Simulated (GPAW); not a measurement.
# TiTe (F-43m) in GPAW: notebook, part 2 of 2

GPAW 26.7.0. Earlier steps stand in the parts before.

## (3) Single point, PBE+U, collinear spin, random start

The input, run.py:

```python
from ase import Atoms
from ase.dft.bandgap import bandgap
from ase.io import write
from ase.units import GPa
from gpaw import GPAW, PW

atoms = Atoms(['Ti', 'Te'],
              cell=[[0.0, 3.31059896, 3.31059896],
                    [3.31059896, 0.0, 3.31059896],
                    [3.31059896, 3.31059896, 0.0]],
              scaled_positions=[[0.0, 0.0, 0.0],
                                [0.25, 0.25, 0.25]],
              pbc=True)
atoms.set_initial_magnetic_moments([-1.04, 0.0])

calc = GPAW(mode=PW(600),
            xc='PBE',
            kpts={'size': (5, 5, 5), 'gamma': True},
            occupations={'name': 'methfessel-paxton', 'order': 0, 'width': 0.05},
            setups={'Ti': ':d,6.0'},
            nbands=19,
            convergence={'density': 1e-05, 'energy': 1e-05},
            maxiter=150,
            txt='gpaw.txt')
atoms.calc = calc
energy = atoms.get_potential_energy()
forces = atoms.get_forces()
stress = atoms.get_stress()
calc.write('gs.gpw')
write('result.traj', atoms)
print(f'Energy: {energy:.6f} eV')
print('Forces (eV/A):')
print(forces.round(4))
print('Stress (GPa):', (stress / GPa).round(3))
print('Moments:', calc.get_magnetic_moments().round(3))
print('Fermi level:', round(calc.get_fermi_level(), 4), 'eV')
print(f'Gap: {bandgap(calc)[0]:.4f} eV, direct: {bandgap(calc, direct=True)[0]:.4f} eV')
```

Potentials or basis: GPAW PAW data sets (gpaw-data 1.2.1), pw.

Run with:

```
$ OMP_NUM_THREADS=1 python run.py
```

gpaw.txt:

```text
__  _  _
 | _ |_)|_||  |
 |__||  | ||/\| - 26.7.0

Input parameters:
  mode=PW(ecut=600.0),
  convergence={'density': 1e-05, 'energy': 1e-05},
  kpts=MonkhorstPack(size=(5, 5, 5), gamma=True),
  maxiter=150,
  nbands=19,
  occupations=Occupations(name='methfessel-paxton', order=0, width=0.05),
  setups={'Ti': ':d,6.0'},
  xc=XC(name='PBE')

Diagonalizing LCAO Hamiltonian
Converting LCAO to pw mode

            Te

       Ti

Atoms  # Å, Bohr magnetons
|   | symbol |        x |        y |        z |    initial magnetic moments |
|---|--------|----------|----------|----------|-----------------------------|
| 0 |     Ti | 0.000000 | 0.000000 | 0.000000 | ( 0.0000,  0.0000, -1.0400) |
| 1 |     Te | 1.655299 | 1.655299 | 1.655299 | ( 0.0000,  0.0000,  0.0000) |

Unit cell  # Å
| periodic |        x |        y |        z |  lengths |    angles |
|----------|----------|----------|----------|----------|-----------|
|      yes | 0.000000 | 3.310599 | 3.310599 | 4.681894 | 60.000000 |
|      yes | 3.310599 | 0.000000 | 3.310599 | 4.681894 | 60.000000 |
|      yes | 3.310599 | 3.310599 | 0.000000 | 4.681894 | 60.000000 |

Number of symmetries: 24
Symmetry operations  # r_c * U_cc + t_c -> r_c
|    | kind |            matrix            |
|----|------|------------------------------|
|  0 |  E   |  1, 0, 0,  0, 1, 0,  0, 0, 1 |
|  1 |  σ   |  1, 0, 0,  0, 0, 1,  0, 1, 0 |
|  2 |  σ   |  1, 0,-1,  0, 1,-1,  0, 0,-1 |
|  3 |  C3  |  1, 0,-1,  0, 0,-1,  0, 1,-1 |
|  4 |  C3  |  1,-1, 0,  0,-1, 1,  0,-1, 0 |
|  5 |  σ   |  1,-1, 0,  0,-1, 0,  0,-1, 1 |
|  6 |  σ   |  0, 1, 0,  1, 0, 0,  0, 0, 1 |
|  7 |  C3  |  0, 1, 0,  0, 0, 1,  1, 0, 0 |
|  8 |  C2  |  0, 1,-1,  1, 0,-1,  0, 0,-1 |
|  9 |  S4  |  0, 1,-1,  0, 0,-1,  1, 0,-1 |
| 10 |  C3  |  0, 0, 1,  1, 0, 0,  0, 1, 0 |
| 11 |  σ   |  0, 0, 1,  0, 1, 0,  1, 0, 0 |
| 12 |  S4  |  0, 0,-1,  1, 0,-1,  0, 1,-1 |
| 13 |  C3  |  0, 0,-1,  0, 1,-1,  1, 0,-1 |
| 14 |  S4  |  0,-1, 1,  1,-1, 0,  0,-1, 0 |
| 15 |  C2  |  0,-1, 1,  0,-1, 0,  1,-1, 0 |
| 16 |  C3  |  0,-1, 0,  1,-1, 0,  0,-1, 1 |
| 17 |  S4  |  0,-1, 0,  0,-1, 1,  1,-1, 0 |
| 18 |  S4  | -1, 1, 0, -1, 0, 1, -1, 0, 0 |
| 19 |  C3  | -1, 1, 0, -1, 0, 0, -1, 0, 1 |
| 20 |  C3  | -1, 0, 1, -1, 1, 0, -1, 0, 0 |
| 21 |  S4  | -1, 0, 1, -1, 0, 0, -1, 1, 0 |
| 22 |  σ   | -1, 0, 0, -1, 1, 0, -1, 0, 1 |
| 23 |  C2  | -1, 0, 0, -1, 0, 1, -1, 1, 0 |

BZ-sampling:
  Number of BZ points: 125
  Number of IBZ points: 10

  Monkhorst-Pack size: [5, 5, 5]
  Monkhorst-Pack shift: [0, 0, 0]

K-points  # in reciprocal-cell coordinates
|   |                                coordinates |     weight |
|---|--------------------------------------------|------------|
| 0 | (  0.00000000,   0.00000000,   0.00000000) | 0.00800000 |
| 1 | (  0.20000000,   0.20000000,   0.00000000) | 0.04800000 |
| 2 | (  0.20000000,   0.20000000,   0.20000000) | 0.06400000 |
| 3 | (  0.40000000,   0.20000000,  -0.20000000) | 0.19200000 |
| 4 | (  0.40000000,   0.20000000,   0.20000000) | 0.09600000 |
| 5 | (  0.40000000,   0.40000000,  -0.40000000) | 0.19200000 |
| 6 | (  0.40000000,   0.40000000,  -0.20000000) | 0.09600000 |
| 7 | (  0.40000000,   0.40000000,   0.00000000) | 0.04800000 |
| 8 | (  0.40000000,   0.40000000,   0.20000000) | 0.19200000 |
| 9 | (  0.40000000,   0.40000000,   0.40000000) | 0.06400000 |

Plane wave coefficients: 2438
Cutoff: 600.0 eV

Spin-components: 2 (collinear spins)
Bands:           19
Projectors:      11
Spin-degeneracy: 1
Datatype:        complex128

Parallelization:
  kpt:    1
  domain: 1
  band:   1

Density:
  Valence electrons: 18.0
  Components: 2
  Grid points: [27 27 27]
  Charge: 0.0  # |e|

Potential:
  Grid points: [27 27 27]

species:
  Ti:
    name:    Titanium
    Z:       22.0
    valence: 12
    core:    10
    charge:  0.0  # [|e|]
    Hubbard: {U: 6.0,  # eV
              l: 2,
              scale: True}
    compensation charges:
      type: gauss
      rc: 0.38  # [Å]
      lmax: 2
    cutoffs:
      filter: 2.23  # [Å]
      core: 1.02  # [Å]
    projectors
    | kind |    occ | energy [eV] | rcut [Å] |
    |------|--------|-------------|----------|
    |   3s |  2.000 |     -62.623 |    1.270 |
    |   4s |  2.000 |      -4.466 |    1.270 |
    |   3p |  6.000 |     -38.862 |    1.058 |
    |   4p |  0.000 |      -1.466 |    1.058 |
    |   3d |  2.000 |      -4.258 |    1.058 |
    |    d |        |      22.953 |    1.058 |

    Using partial waves for Ti as LCAO basis

  Te:
    name:    Tellurium
    Z:       52.0
    valence: 6
    core:    46
    charge:  0.0  # [|e|]
    compensation charges:
      type: gauss
      rc: 0.36  # [Å]
      lmax: 2
    cutoffs:
      filter: 2.09  # [Å]
      core: 3.17  # [Å]
    projectors
    | kind |    occ | energy [eV] | rcut [Å] |
    |------|--------|-------------|----------|
    |   5s |  2.000 |     -15.089 |    1.180 |
    |   5p |  4.000 |      -5.955 |    1.196 |
    |    s |        |      12.123 |    1.180 |
    |    p |        |      21.256 |    1.196 |
    |    d |        |       0.000 |    1.238 |

    Using partial waves for Te as LCAO basis

Reference energy: -208014.697716  # eV

eigensolver:
  PPCG
  Converge bands: occupied
  niter=2

density mixing:
  MSR1-Mixer
  Pratt-step length: 0.05
  Maximum mixing coefficient: 0.75
  Old densities: 10
  SVD Regularization: 0.005
  Good broyden scale: 1.0
  Trust region scale: 1.0
  Backstep threshold: 4.0
  History deletion threshold: 6.0
  Fourier metric: weight=20.0, sigma=0.015

occupation numbers:
  Methfessel-Paxton:
    width: 0.0500  # eV
    order: 0

poisson solver:
  ecut: 4800.0  # eV

xc functional:
  name: PBE with 2 nearest neighbor stencil

convergence criteria:
- Maximum integral of absolute [dens]ity change: 1e-05 electrons / valence electron
- Maximum [total energy] change in last 3 cyles: 1e-05 eV / valence electron
- Maximum integral of absolute [eigenst]ate change: 4e-08 eV^2 / valence electron
maximum number of iterations: 150

SCF iterations
|iter     | |      energy | eigst |  dens |  magmom |
|---------|-|-------------|-------|-------|---------|
|iter:   1| |   -5.718176 | +0.20 |       |  -1.0416|
|iter:   2| |   -5.690205 | -2.20 | -0.96 |  -1.0805|
|iter:   3| |   -6.754705 | -0.89 | -0.96 |  -1.9084|
|iter:   4| |   -8.831198 | -0.92 | -1.13 |  -1.8077|
|iter:   5| |   -8.980974 | -1.97 | -1.48 |  -1.8396|
|iter:   6| |   -8.984980 | -3.09 | -1.77 |  -1.9066|
|iter:   7| |   -8.984725 | -3.16 | -2.07 |  -1.9797|
|iter:   8| |   -8.989218 | -3.76 | -2.40 |  -1.9985|
|iter:   9| |   -8.989239 | -5.57 | -3.17 |  -2.0004|
|iter:  10| |   -8.989242c| -6.55 | -3.64 |  -2.0001|
|iter:  11| |   -8.989242c| -7.67c| -4.26 |  -2.0000|
|iter:  12| |   -8.989242c| -7.82c| -4.74 |  -2.0000|
|iter:  13| |   -8.989242c| -8.51c| -5.56c|  -2.0000|

Converged in 13 steps
Energy contributions relative to reference atoms: (reference = -208014.697716)

Energy contributions:
  Kinetic:          30.322014
  Coulomb:         -25.280621
  Zero:             -0.068938
  External:          0.000000
  Xc:              -13.961698
  Entropy:           0.000000
  Spinorbit:         0.000000
  ----------------------------
  Free energy:      -8.989242
  Extrapolated:     -8.989242

dipole moment: (-24.685703, -24.685703, -24.685703)  # |e|*Ang

Total magnetic moment: (0.000000, 0.000000, -1.999998)

Local magnetic moments
|        x |        y |         z |
|----------|----------|-----------|
| 0.000000 | 0.000000 | -1.634345 |  # Ti   0
| 0.000000 | 0.000000 |  0.022508 |  # Te   1

Fermi level: 3.749
Eigenvalues  # (at kpt = [0.000, 0.000, 0.000])
| band index |      eig [eV] | occ [0-1] |      eig [eV] | occ [0-1] |
|------------|---------------|-----------|---------------|-----------|
|          0 |       -51.389 |     1.000 |       -53.131 |     1.000 |
|          1 |       -27.759 |     1.000 |       -29.486 |     1.000 |
|          2 |       -27.759 |     1.000 |       -29.486 |     1.000 |
|          3 |       -27.759 |     1.000 |       -29.486 |     1.000 |
|          4 |        -7.256 |     1.000 |        -7.281 |     1.000 |
|          5 |         2.115 |     1.000 |         0.418 |     1.000 |
[... 9 lines left out ...]
|         15 |        10.026 |     0.000 |         9.282 |     0.000 |
|         16 |        10.026 |     0.000 |         9.282 |     0.000 |
|        ... |               |           |               |           |
|         18 |        14.058 |     0.000 |        12.649 |     0.000 |

Gap: 2.885 eV
Transition (v -> c):
  (s=1, k=4, n=9, [0.40, 0.20, 0.20]) -> (s=1, k=7, n=10, [0.40, 0.40, 0.00])
Direct/indirect transitions are different
Direct gap: 3.139 eV
Transition at: (s=0->1, k=0, n=7, [0.00, 0.00, 0.00])

Forces  # eV/Ang
|        x |       y |        z |
|----------|---------|----------|
|  0.00000 | 0.00000 | -0.00000 |  # Ti   0
| -0.00000 | 0.00000 |  0.00000 |  # Te   1

Stress tensor  # eV/Ang^3
|         x |         y |         z |
|-----------|-----------|-----------|
| -0.019032 | -0.000000 | -0.000000 |
| -0.000000 | -0.019032 |  0.000000 |
| -0.000000 |  0.000000 | -0.019032 |

# Writing to gs.gpw (mode='')
```

It took 21 s on 1 thread of Arm Neoverse V2, shared host; peak memory 0.19 GiB.

What came out:

```yaml
Free_energy: -8.9892 eV
Pressure: 3.0 GPa
Band_gap_on_the_k_mesh: 2.88 eV, indirect (least direct gap 3.14 eV)
Net_moment: -2.00 μB per cell
Site_moments: Ti -1.63; Te +0.02 μB
```

Caveat: spin-orbit coupling is left out, which moves the levels of the heavy elements; an odd mesh through Γ misses points on the zone boundary, where band edges often lie; the U is typed as a test and isn't derived for this compound.

## (4) Single point, LDA+U, collinear spin, ferromagnetic start

run.py: that of step 3 with these lines changed.

```diff
@@ -13,9 +13,9 @@
               pbc=True)
-atoms.set_initial_magnetic_moments([-1.04, 0.0])
+atoms.set_initial_magnetic_moments([1.0, 0.0])
 
 calc = GPAW(mode=PW(600),
-            xc='PBE',
+            xc='LDA',
             kpts={'size': (5, 5, 5), 'gamma': True},
             occupations={'name': 'methfessel-paxton', 'order': 0, 'width': 0.05},
-            setups={'Ti': ':d,6.0'},
+            setups={'Ti': ':d,7.0'},
             nbands=19,
```

Potentials or basis: the program's PAW data sets (release 1.2.1) made for this functional, pw.

Run with:

```
$ OMP_NUM_THREADS=1 python run.py
```

It took 19 s on 1 thread of Arm Neoverse V2, shared host; peak memory 0.18 GiB.

The run converged. Its results:

| Item | Value |
| --- | --- |
| Free energy | -9.6376 eV |
| Pressure | 0.5 GPa |
| Band gap on the k mesh | 2.76 eV, indirect (least direct gap 2.84 eV) |
| Net moment | 2.00 μB per cell |
| Site moments | Ti +1.65; Te -0.02 μB |

Levels at points of the mesh, in eV from the valence-band top:
Spin up:
```csv
k point,band 6,band 7,band 8,band 9,band 10,band 11,band 12,band 13,band 14,band 15
"(0.00, 0.00, 0.00)",-2.30,-2.30,-0.24,-0.24,-0.24,2.76,6.61,6.61,6.61,7.13
```
Spin down:
```
           k point  band 5  band 6  band 7  band 8  band 9  band 10  band 11  band 12
(0.00, 0.00, 0.00)   -9.59   -0.08   -0.08   -0.08    3.00     5.94     5.94     6.96
```

Caveat: spin-orbit coupling is left out, which moves the levels of the heavy elements; an odd mesh through Γ misses points on the zone boundary, where band edges often lie; the U is typed as a test and isn't derived for this compound.

## (5) Overview

| level | potentials or basis | spin | U | gap on the mesh (eV) | pressure (GPa) | moment (μB) |
| --- | --- | --- | --- | --- | --- | --- |
| PBE+U | GPAW PAW data sets (gpaw-data 1.2.1), pw | collinear, ferromagnetic start | Ti d U = 6 eV | 2.88 | 3.0 | 2.00 |
| PBE+U | GPAW PAW data sets (gpaw-data 1.2.1), pw | collinear, random start | Ti d U = 6 eV | 2.88 | 3.0 | 2.00 |
| LDA+U | the program's PAW data sets (release 1.2.1) made for this functional, pw | collinear, ferromagnetic start | Ti d U = 7 eV | 2.76 | 0.5 | 2.00 |

Alike in all rows: task single point; cell as given; k mesh 5 × 5 × 5; cutoff (eV) 600; smearing gaussian 0.05 eV.

Caveats: spin-orbit coupling is left out, which moves the levels of the heavy elements; an odd mesh through Γ misses points on the zone boundary, where band edges often lie; the U is typed as a test and isn't derived for this compound.

Total energies depend on the potentials used, so only differences within one code and one set of settings carry meaning.
